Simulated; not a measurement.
Structure: an ordered 8-atom cell of Ga₂SbP on the wurtzite lattice (Pmc2_1), at its r2SCAN minimum. Space group Pmc2_1 (No. 26), orthorhombic; conventional cell a = 4.077 Å, b = 7.069 Å, c = 6.726 Å, 24.23 Å³ an atom. Around P lie 4 Ga at 2.37–2.42 Å; around Sb lie 4 Ga at 2.61–2.64 Å; around Ga lie 2 P at 2.37–2.39 Å and 2 Sb at 2.61 Å; around Ga lie 2 P at 2.42 Å and 2 Sb at 2.64 Å.

```cif
data_structure
_symmetry_space_group_name_H-M 'P 1'
_symmetry_Int_Tables_number 1
_cell_length_a 4.0767
_cell_length_b 7.0685
_cell_length_c 6.7256
_cell_angle_alpha 90.000
_cell_angle_beta 90.000
_cell_angle_gamma 90.000
_cell_volume 193.80
loop_
_atom_site_label
_atom_site_type_symbol
_atom_site_fract_x
_atom_site_fract_y
_atom_site_fract_z
_atom_site_occupancy
P1 P 0.00000 0.65867 0.00054 1
Sb1 Sb 0.50000 0.17047 0.00112 1
Sb2 Sb 0.50000 0.82953 0.50112 1
P2 P 0.00000 0.34133 0.50054 1
Ga1 Ga 0.00000 0.64662 0.35531 1
Ga2 Ga 0.50000 0.18895 0.39303 1
Ga3 Ga 0.50000 0.81105 0.89303 1
Ga4 Ga 0.00000 0.35338 0.85531 1
```

4 runs of the program on this cell differ in the functional (and in the settings that go with it). Levels are in eV from each run's valence top; v1 is the last filled band, c1 the first empty one.

Run A, mean stress 0.0 GPa (compression positive):
```
point     v5     v3     v1    c1    c2    c3
    Γ  -1.58  -0.55   0.00  0.52  0.57  1.57
    X  -3.99  -2.69  -2.11  2.31  2.40  3.15
    S  -2.95  -2.45  -1.28  0.87  1.28  2.20
```

Run B, mean stress +0.3 GPa (compression positive):
```
point     v5     v3     v1    c1    c2    c3
    Γ  -1.64  -0.55   0.00  0.89  0.93  1.97
    X  -4.17  -2.83  -2.16  2.66  2.79  3.67
    S  -3.05  -2.51  -1.30  1.21  1.63  2.62
```

Run C, mean stress +0.1 GPa (compression positive):
```
point     v5     v3     v1    c1    c2    c3
    Γ  -1.66  -0.55   0.00  1.54  1.59  2.63
    X  -4.24  -2.88  -2.18  3.33  3.46  4.36
    S  -3.09  -2.54  -1.32  1.87  2.29  3.29
```

Run D, mean stress +2.1 GPa (compression positive):
```
point     v5     v3     v1    c1    c2    c3
    Γ  -1.51  -0.52   0.00  0.19  0.27  1.21
    X  -3.85  -2.59  -2.04  2.10  2.19  2.84
    S  -2.83  -2.37  -1.21  0.65  1.05  1.86
```

Question: Match the runs to PBE, r2SCAN, HSE06, PBE0.

Answer: A is r2SCAN, B is HSE06, C is PBE0, D is PBE. In order of the gap: PBE 0.19, r2SCAN 0.52, HSE06 0.89, PBE0 1.54 eV.

No spin polarisation and no zero-point or thermal motion; the cell was built from a prototype and may be hypothetical.

Spin-orbit coupling is left out, which matters wherever the heavy atoms make up the band edges.

The program warns that its thresholds are loose for a hybrid's stress.

The meshes of the hybrids are coarse, so their gaps aren't converged to the digits shown.

Wall-clock times with 8 atoms in the input: r2SCAN single point, 10 s; PBE band structure, 11 s; PBE relaxation, 28 s; r2SCAN relaxation, 36 s; PBE0 single point, 55 s; HSE06 single point, 56 s. They ran on 4 threads of Intel Xeon 6975P-C (Granite Rapids). Launch command: `dft run input.yaml --threads 4 --pin off --max-ram 6451MiB --backend cpu --events-out ev --progress --plain --runs-dir out`. This isn't a like-for-like benchmark. The hosts were shared, so the times are rough. The program was a development build.
